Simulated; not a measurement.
# Band gap of AlGa2P3 (zincblende [001] superlattice) from density functionals to GW

Wanted: a ladder of band gaps for AlGa2P3 (zincblende [001] superlattice), from density functionals to G0W0.

Calculated with an electronic-structure code; density functionals, hybrids and G0W0, plane waves, PAW.

## (1) Starting point

The cell holds 12 atoms: 4 Ga, 6 P and 2 Al. Cell: a = 3.858 Å, b = 3.858 Å, c = 16.316 Å, α = 90.0°, β = 90.0°, γ = 90.0°. It derives from GaP. Regions: GaP, 8 atoms (4 Ga and 4 P); AlP, 4 atoms (2 Al and 2 P). The structure's axis is c.

The structure was relaxed with PBEsol. The runs that relaxed it are not among those shown.

The logs state that the PAW files were generated under PBE.

## (2) PBEsol on the 6×6×2 mesh

Levels along a band path and on the mesh show where this functional puts the band edges.

This step: DFT, PBEsol, plane waves, PAW; PAW set soft_1.

Input file input.yaml:

```yaml
crystal:
  lattice:
    - [3.8581021369, 0.0, 0.0]
    - [0.0, 3.8580987422, 0.0]
    - [0.0, 0.0, 16.316207558]
  atoms:
    - { symbol: Ga, position: [0.0, 0.0, 0.0425828698] }
    - { symbol: P, position: [0.5, 0.0, 0.1256428805] }
    - { symbol: Ga, position: [0.5, 0.5, 0.2086368141] }
    - { symbol: P, position: [0.0, 0.5, 0.2916512552] }
    - { symbol: Ga, position: [0.0, 0.0, 0.3746657427] }
    - { symbol: P, position: [0.5, 0.0, 0.4576593711] }
    - { symbol: Ga, position: [0.5, 0.5, 0.5407205235] }
    - { symbol: P, position: [0.0, 0.5, 0.6240758724] }
    - { symbol: Al, position: [0.0, 0.0, 0.7077216143] }
    - { symbol: P, position: [0.5, 0.0, 0.791651489] }
    - { symbol: Al, position: [0.5, 0.5, 0.8755810682] }
    - { symbol: P, position: [0.0, 0.5, 0.9592270326] }
kpoints:
  mp_grid: { grid: [6, 6, 2] }
  band_path:
    path:
      - [[0.0, 0.0, 0.0], [0.0, 0.5, 0.0], [0.5, 0.5, 0.0], [0.0, 0.0, 0.0], [0.0, 0.0, 0.5], [0.0, 0.5, 0.5], [0.5, 0.5, 0.5], [0.0, 0.0, 0.5]]
      - [[0.0, 0.5, 0.0], [0.0, 0.5, 0.5]]
      - [[0.5, 0.5, 0.0], [0.5, 0.5, 0.5]]
    npoints: 10
hamiltonian:
  xc: pbesol
  pseudopotentials: { kind: paw, paw: { folder: soft_1 }, xc_functional: pbe }
scf:
  occupations: { method: fermi_dirac, width: 0.02 }
  n_extra_bands: 8
output:
  eigenvalues: true
  forces: true
  stress: true
  write_density: true
  write_potential: true
  elf: true
  volumetric_format: npy
```

The run is started by

```console
$ dft run input.yaml --threads 3 --pin off --max-ram 92160MiB --backend cuda --events-out ev --progress --plain --runs-dir out --devices 1 --max-vram 13GiB
```

Numbers of over 12 decimals in the logs are rounded to 6 here.

The log of the run:

```text
Warning: the atoms were moved onto the symmetric positions of the space group found under crystal.symmetry.tolerance 1.0e-5 (fractional; no operation is sought that the atoms, as they stand in a round, miss by more than twice it, and no atom is moved by as much as it), and the run uses the moved positions. Before a round's move an operation carried an atom to 1.04e-5 Å from where it should land, the largest such dist [...]
scf.n_extra_bands = 8 over 44 filled bands (N_el = 88.0): the run solves 52 bands
GPUs: using 1 of 1 available (devices: 1).
Engine: dft, x86_64-unknown-linux-gnu
Pseudopotentials: kind: paw
Pseudopotential: Ga, paw, valence charge 13, recommended cutoff 420 eV (normal), soft_1/Ga.paw
Pseudopotential: P, paw, valence charge 5, recommended cutoff 420 eV (normal), soft_1/P.paw
Pseudopotential: Al, paw, valence charge 3, recommended cutoff 420 eV (normal), soft_1/Al.paw
Functional definition: PBEsol
  exchange = pbesol_x
  correlation = pbesol_c
device memory: the entry about to start is reckoned to put 3.4 GiB on a device that reports 36.4 GiB free (of which the cap on the GPU budget leaves the run 13.0 GiB)
GPU FFT provider: cuFFT
GPU libraries: cuBLAS 13.8.2, cuFFT 12.4.0, cuSOLVER 12.3.4
Crystal: 12 atoms, lattice volume = 242.866 Å³
Basis set: ecut = 420 eV, 4775 PW (Γ), exchange–correlation on 54×54×240 points (8 copies of the dense FFT grid, shifted against one another)
Bands: 52, of which v1, the nominal top of the filled ones, is band 44 counted from 1 (43 counted from 0)
Symmetry: 8 space group operations
Space group: P-4m2 (ITA 115), of the structure as read, at distance tolerance 6.2e-5 Å
k-points: 20 of 72
Non-local potential: Ga, projectors of the file, l = 0: 2, l = 1: 2, l = 2: 3, l = 3: 1
Non-local potential: P, projectors of the file, l = 0: 2, l = 1: 2, l = 2: 1
Non-local potential: Al, projectors of the file, l = 0: 2, l = 1: 2, l = 2: 1
PAW form: soft (Blöchl's): semilocal exchange-correlation on the pseudo side does not see the compensation charge
PAW frozen core: Ga, regenerated for the run's functional, and the local potential with it (the file was generated under x = pbe(κ = 0.804, μ = 0.219515), c = pbe(β = 0.066725))
PAW frozen core: P, regenerated for the run's functional, and the local potential with it (the file was generated under x = pbe(κ = 0.804, μ = 0.219515), c = pbe(β = 0.066725))
PAW frozen core: Al, regenerated for the run's functional, and the local potential with it (the file was generated under x = pbe(κ = 0.804, μ = 0.219515), c = pbe(β = 0.066725))
PAW one-centre angular grid: Ga, 590 points (default); XC on 64 Gauss nodes
PAW one-centre angular grid: P, 110 points (default); XC on 64 Gauss nodes
PAW one-centre angular grid: Al, 110 points (default); XC on 64 Gauss nodes
Initial density: superposition of atomic densities (chi_scale 0.1, normalization cell, long waves kept (reshape's long-wave potential 0.03 eV rms))
Initial wavefunctions: pseudopotential atomic-orbital guess
GPU buffer pool allocated for 87480 grid points (all kernels)
GPU transforms: local potential and band sums: pruned to the plane-wave sphere, on 25×25×120
Functional: x = pbesol(κ = 0.804, μ = 0.123457), c = pbesol(β = 0.046)
SCF iter   1: F=—  HF=-20468.945828 eV  |F-HF|=—  |Δ(HF+E_count)|=         —  Δρ=4.56e-2  dr2=4.45e0  ethr=3.10e-3  ⟨swp⟩=9.5  Hψ=4663  notcnv=0
preconditioner: auto → Resta (q_TF=auto, 2.304 Å⁻¹)  ε∞=4.3  [insulator: Δε(μ)=1.772 eV  Ē_g=12.356 eV  σ=0.020 eV  W_gap=1.00  n_scr=50 (ndim 8)  ℏωp=22.4 eV  f_vac=0.000  D(μ)=0.00/eV (n_scr^D=0)  ε∞_Penn≈4.3]
SCF iter   2: F=—  HF=-20467.973144 eV  |F-HF|=—  |Δ(HF+E_count)|=   9.73e-1  Δρ=2.52e-2  dr2=1.24e0  ethr=3.10e-3  ⟨swp⟩=2.0  Hψ=1578  notcnv=0  defer=80
SCF iter   3: F=—  HF=-20467.686014 eV  |F-HF|=—  |Δ(HF+E_count)|=   2.87e-1  Δρ=3.85e-3  dr2=5.29e-2  ethr=1.41e-3  ⟨swp⟩=3.1  Hψ=1707  notcnv=0  defer=80
SCF iter   4: F=—  HF=-20467.674861 eV  |F-HF|=—  |Δ(HF+E_count)|=   1.12e-2  Δρ=1.93e-3  dr2=1.07e-2  ethr=6.01e-5  ⟨swp⟩=3.8  Hψ=2026  notcnv=0  defer=80
SCF iter   5: F=—  HF=-20467.671041 eV  |F-HF|=—  |Δ(HF+E_count)|=   3.82e-3  Δρ=7.93e-4  dr2=1.48e-3  ethr=1.21e-5  ⟨swp⟩=2.0  Hψ=2160  notcnv=0  defer=80
SCF iter   6: F=—  HF=-20467.672510 eV  |F-HF|=—  |Δ(HF+E_count)|=   1.47e-3  Δρ=1.66e-4  dr2=4.13e-4  ethr=1.68e-6  ⟨swp⟩=2.2  Hψ=1548  notcnv=0  defer=80
SCF iter   7: F=—  HF=-20467.672412 eV  |F-HF|=—  |Δ(HF+E_count)|=   9.87e-5  Δρ=5.80e-5  dr2=7.28e-6  ethr=4.69e-7  ⟨swp⟩=3.0  Hψ=1855  notcnv=0  defer=80
SCF iter   8: F=—  HF=-20467.672646 eV  |F-HF|=—  |Δ(HF+E_count)|=   2.35e-4  Δρ=1.59e-5  dr2=4.39e-7  ethr=8.28e-9  ⟨swp⟩=2.0  Hψ=1920  notcnv=0  defer=80
SCF iter   9: F=-20467.672647 eV  HF=-20467.672647 eV  |F-HF|=6.49e-8  |Δ(HF+E_count)|=   4.51e-7  Δρ=5.11e-6  dr2=5.54e-8  ethr=1.14e-10  ⟨swp⟩=20.4  Hψ=10465  notcnv=0
SCF 1 converged in 9 iterations: F = -20467.672647 eV  dr2 = 5.54e-8
[...]
device memory: the entry about to start is reckoned to put 3.8 GiB on a device that reports 36.0 GiB free (of which the cap on the GPU budget leaves the run 13.0 GiB)
NSCF: frozen V_eff on 93 k-points
SCF converged after 9 iterations
Free energy (F): -20467.672647 eV
Harris-Foulkes:  -20467.672647 eV  (|F-HF|=6.49e-8)
Internal energy: -20467.672647 eV  (E = F + TS)
E sigma→0 (E₀):  -20467.672647 eV
Fermi energy:    7.043602 eV
--- Per-component energies (eV) ---
  E_band       = -252.988198
  E_kinetic    = 906.757082
  E_local      = -10266.290301  (includes V_loc(G=0)·N_el)
  E_nonlocal   = -150.957255
  E_hartree    = 5796.485529
  E_xc         = -759.927318
  E_vxc        = -650.402424  (∫ρ·V_xc dr)
  E_paw        = -11983.225425  (= ΣΔE_a)
  E_vpaw       = -1685.060766  (= ΣTr[D̂ρ^β])
  E_aug_tail   = -0.000816  (compensation charges beyond the density's cutoff)
  E_ewald      = -4014.280914
  E_core_change = 3.766771  (= ΣΔE_core)
  E_smearing   = -0.000000  (= −TS)
  E_closure    = 0.000000  (closes the sum)
  Σ components = -20467.672647   (vs F -20467.672647, Δ=0.00e0)
--- Forces (eV/Å), atoms counted from 1 ---
  atom   1  Ga    -0.00000000    -0.00000000     0.00097873
  atom   2  P     -0.00000000     0.00000000    -0.00062698
  atom   3  Ga    -0.00000000     0.00000000    -0.00049404
  atom   4  P     -0.00000000     0.00000000     0.00000000
  atom   5  Ga    -0.00000000     0.00000000     0.00049404
  atom   6  P     -0.00000000     0.00000000     0.00062698
  atom   7  Ga    -0.00000000    -0.00000000    -0.00097873
  atom   8  P     -0.00000000     0.00000000    -0.00092780
  atom   9  Al     0.00000000     0.00000000     0.00302037
  atom  10  P     -0.00000000    -0.00000000     0.00000000
  atom  11  Al     0.00000000    -0.00000000    -0.00302037
  atom  12  P     -0.00000000     0.00000000     0.00092780
  max |Σ_I F_I| component: 8.17e-16 eV/Å
--- Stress (GPa, compression-positive) ---
       -0.037906       0.000000       0.000000
        0.000000      -0.037906       0.000000
        0.000000       0.000000       0.034107
  P = ⅓ Tr σ = -0.0139 GPa (-0.139 kbar)
--- Band table (eV; the first three rows and the last of 20) ---
  k-point 0: bands = [... 40 lower, 5.4558, 6.3499, 6.3499, 6.3508, 7.7402, 8.0734, 8.0986, 8.3286, ... 4 higher]
  k-point 1: bands = [... 40 lower, 5.9150, 5.9150, 6.1537, 6.1537, 7.7238, 7.9970, 8.4166, 8.4290, ... 4 higher]
  k-point 2: bands = [... 40 lower, 5.5282, 5.6262, 5.7903, 6.2553, 8.1677, 8.6709, 8.7673, 9.1424, ... 4 higher]
  k-point 19: bands = [... 40 lower, 3.5798, 3.5899, 3.6015, 3.6432, 8.1144, 8.2503, 8.4730, 8.5768, ... 4 higher]
```

Run time: 9.4 s. Hardware: 1 × NVIDIA H100 80GB HBM3 (shared by 6 runs) with 3 threads of AMD EPYC 7R13 (Zen 3), shared host; peak memory 1 GiB.

In the SCF lines HF is the Harris–Foulkes energy and dr2 the Hartree energy of the density residual, in eV; the loop may stop once dr2 is under the threshold and the program's other checks hold. Hψ counts applications of the Hamiltonian.

Numbers from this step:

```
pressure             : -0.01390 GPa
filled bands         : 44
gap                  : 1.373 eV
valence top at       : Γ
conduction bottom at : Z
least direct gap     : 1.389 eV
```

Over mesh and path the gap is 1.373 eV, from k = Γ to k = (0.000, 0.000, 0.500). The least direct gap found is 1.389 eV, at k = Γ. The program's warnings for this run: structure snapped to symmetry.

## (3) PBEsol+SOC on the 6×6×2 mesh

This run has two-component orbitals with spin-orbit coupling.

This step: DFT, PBEsol with spin-orbit coupling, plane waves, PAW; PAW set soft_1.

Changes to input.yaml since step 2:

```diff
@@ -22,12 +22,18 @@
     path:
-      - [[0.0, 0.0, 0.0], [0.0, 0.5, 0.0], [0.5, 0.5, 0.0], [0.0, 0.0, 0.0], [0.0, 0.0, 0.5], [0.0, 0.5, 0.5], [0.5, 0.5, 0.5], [0.0, 0.0, 0.5]]
-      - [[0.0, 0.5, 0.0], [0.0, 0.5, 0.5]]
-      - [[0.5, 0.5, 0.0], [0.5, 0.5, 0.5]]
-    npoints: 10
+      - [0.0, 0.0, 0.0]
+      - [0.0, 0.5, 0.0]
+      - [0.5, 0.5, 0.0]
+      - [0.0, 0.0, 0.5]
+      - [0.0, 0.5, 0.5]
+      - [0.5, 0.5, 0.5]
+    npoints: 1
 hamiltonian:
   xc: pbesol
-  pseudopotentials: { kind: paw, paw: { folder: soft_1 }, xc_functional: pbe }
+  pseudopotentials: { kind: paw_fr, paw: { folder: soft_1 }, xc_functional: pbe }
 scf:
-  occupations: { method: fermi_dirac, width: 0.02 }
-  n_extra_bands: 8
+  occupations: { method: fixed }
+  n_extra_bands: 16
+magnetization:
+  noncollinear: true
+  spin_orbit: true
 output:
@@ -36,5 +42 @@
   stress: true
-  write_density: true
-  write_potential: true
-  elf: true
-  volumetric_format: npy
```

The log of the run:

```text
[...]
GPUs: using 1 of 1 available (devices: 1).
[...]
non-collinear run that drives no moment, with spin-orbit: no starting moment large enough to seed its density (crystal.atoms[].spin), no starting occupations that ask for one, no magnetisation constraint and no magnetic field, so the semilocal B_xc is pinned to zero
[...]
GPU FFT provider: cuFFT
GPU libraries: cuBLAS 13.8.2, cuFFT 12.4.0, cuSOLVER 12.3.4
Crystal: 12 atoms, lattice volume = 242.866 Å³
Basis set: ecut = 420 eV, 4775 PW (Γ), exchange–correlation on 54×54×240 points (8 copies of the dense FFT grid, shifted against one another)
Bands: 104, of which v1, the nominal top of the filled ones, is band 88 counted from 1 (87 counted from 0)
Symmetry: 8 space group operations + 8 with time reversal
[...]
k-points: 20 of 72
[...]
atom   8  P     -0.00000000    -0.00000000    -0.00211228
  atom   9  Al     0.00000000    -0.00000000     0.00295401
  atom  10  P     -0.00000000    -0.00000000     0.00000000
  atom  11  Al     0.00000000     0.00000000    -0.00295401
  atom  12  P     -0.00000000     0.00000000     0.00211228
  max |Σ_I F_I| component: 8.16e-16 eV/Å
--- Stress (GPa, compression-positive) ---
       -0.048720       0.000000       0.000000
        0.000000      -0.048720       0.000000
        0.000000       0.000000       0.023427
  P = ⅓ Tr σ = -0.0247 GPa (-0.247 kbar)
--- Band table (eV; the first three rows and the last of 20) ---
  k-point 0: bands = [... 84 lower, 6.3751, 6.3751, 6.3761, 6.3761, 7.7400, 7.7400, 8.0733, 8.0733, ... 12 higher]
  k-point 1: bands = [... 84 lower, 6.1341, 6.1341, 6.1754, 6.1754, 7.7236, 7.7236, 7.9969, 7.9969, ... 12 higher]
  k-point 2: bands = [... 84 lower, 5.7842, 5.7946, 6.2548, 6.2576, 8.1673, 8.1677, 8.6701, 8.6711, ... 12 higher]
  k-point 19: bands = [... 84 lower, 3.6051, 3.6051, 3.6438, 3.6438, 8.1136, 8.1136, 8.2499, 8.2499, ... 12 higher]
[key lines of the parts left out:]
SCF converged after 10 iterations
Magnetization: |M| = 0.0000 μB,  M = (+0.0000, +0.0000, +0.0000) μB
Free energy (F): -20467.999045 eV
Fermi energy:    6.376106 eV
```

Run time: 12 s. Hardware: 1 × NVIDIA H100 80GB HBM3 (shared by 6 runs) with 3 threads; peak memory 1.1 GiB; 23 s of CPU time.

This step gave:

```yaml
pressure: -0.02467 GPa
gap: 1.348 eV
valence_top_at: Γ
conduction_bottom_at: Z
least_direct_gap: 1.364 eV
```

Over mesh and listed points the gap is 1.348 eV, from k = Γ to k = (0.000, 0.000, 0.500). The least direct gap found is 1.364 eV, at k = Γ. PBEsol+SOC against PBEsol: 1.348 − 1.373 = −0.025 eV, with the same mesh, set of files (read in its fully relativistic form for the spin-orbit run) and cutoff, and both edges at the same k points. The spin-orbit run sees mesh and listed points alone, so its gap is an upper bound: the coupling can move an edge off these points, the more so as this crystal has no centre of inversion, and the change over the zone, its sign included where it is small, is not known. The program's warnings for this run: structure snapped to symmetry.

## (4) HSE06 on the 4×4×2 mesh

HSE06 mixes in a quarter of exact exchange at short range.

This step: DFT, HSE06, plane waves, PAW; PAW set soft_1.

Changes to input.yaml since step 3:

```diff
@@ -19,3 +19,3 @@
 kpoints:
-  mp_grid: { grid: [6, 6, 2] }
+  mp_grid: { grid: [4, 4, 2] }
   band_path:
@@ -30,13 +30,12 @@
 hamiltonian:
-  xc: pbesol
-  pseudopotentials: { kind: paw_fr, paw: { folder: soft_1 }, xc_functional: pbe }
+  xc: hse06
+  pseudopotentials: { kind: paw, paw: { folder: soft_1 } }
 scf:
   occupations: { method: fixed }
-  n_extra_bands: 16
-magnetization:
-  noncollinear: true
-  spin_orbit: true
+  n_extra_bands: 8
 output:
   eigenvalues: true
-  forces: true
-  stress: true
+  write_density: true
+  write_potential: true
+  elf: true
+  volumetric_format: npy
```

The log of the run:

```text
[...]
GPUs: using 1 of 1 available (devices: 1).
[...]
davidson cushion auto → on  (no smearing: the cushion is to keep the highest requested band from converging to the state above it; pin scf.eigensolver.cushion to override)
[...]
GPU FFT provider: cuFFT
GPU libraries: cuBLAS 13.8.2, cuFFT 12.4.0, cuSOLVER 12.3.4
Crystal: 12 atoms, lattice volume = 242.866 Å³
Basis set: ecut = 420 eV, 4775 PW (Γ)
[...]
E sigma→0 (E₀):  -20753.133011 eV
Fermi energy:    6.000347 eV
[...]
--- Band table (eV; the first three rows and the last of 12) ---
  k-point 0: bands = [... 40 lower, 5.0324, 5.9788, 5.9788, 6.0003, 8.1818, 8.5577, 8.5913, 8.8166, ... 4 higher]
  k-point 1: bands = [... 40 lower, 5.5184, 5.5184, 5.7803, 5.7803, 8.1717, 8.4457, 8.9359, 8.9467, ... 4 higher]
  k-point 2: bands = [... 40 lower, 5.1180, 5.2554, 5.2748, 5.7260, 8.9317, 9.2865, 9.4289, 9.5378, ... 4 higher]
  k-point 11: bands = [... 40 lower, 2.9957, 3.0300, 3.0329, 3.0697, 8.5546, 8.6906, 8.9146, 9.0190, ... 4 higher]
[key lines of the parts left out:]
Free energy (F): -20753.133011 eV
```

Elapsed: 49 s, on 1 × NVIDIA H100 80GB HBM3 (shared by 6 runs) with 3 threads; peak memory 1.8 GiB; 76 s of CPU time.

This step gave:

```yaml
gap: 2.171 eV
valence_top_at: Γ
conduction_bottom_at: Z
least_direct_gap: 2.181 eV
exact_exchange_fraction: 0.25
```

Over mesh and listed points the gap is 2.171 eV, from k = Γ to k = (0.000, 0.000, 0.500). The least direct gap found is 2.181 eV, at k = Γ. HSE06 against PBEsol: 2.171 − 1.373 = +0.798 eV. The runs also differ in mesh (6×6×2 and 4×4×2), so how much of this comes from the functional alone is not known. The program's warnings for this run: structure snapped to symmetry.

(Part 1 of 2 ends here.)

[Paths, hosts, dates, memory and timing lines, banners, echoed tables and standing remarks are left out of the program output.]

[Logs are printed without paths, hosts, clocks, repeated set-up lines and the standing remarks that a program may print on its own settings, such as how far it seeks lower states.]

[Runs of the session that timed out or met a known fault of the program may be left out.]

[Cells called generated may have been cut or substituted from an entry of the Crystallography Open Database or the Materials Project.]

[Hosts, paths, dates, database ids (printed as entryN), source tags and the programs' standing remarks are cut or masked in the printed files.]

[Where an RPA ε∞ is given, it is that of the G0W0 mesh and is not shown converged in it. Names of k-points follow the symmetry that the program found, which can be lower than the space group named. Band edges on a path are those of the sampled points; other points can move an edge, and change direct to indirect where valleys lie close.]

[Hybrid gaps are those of their k-mesh and are not shown converged in it.]
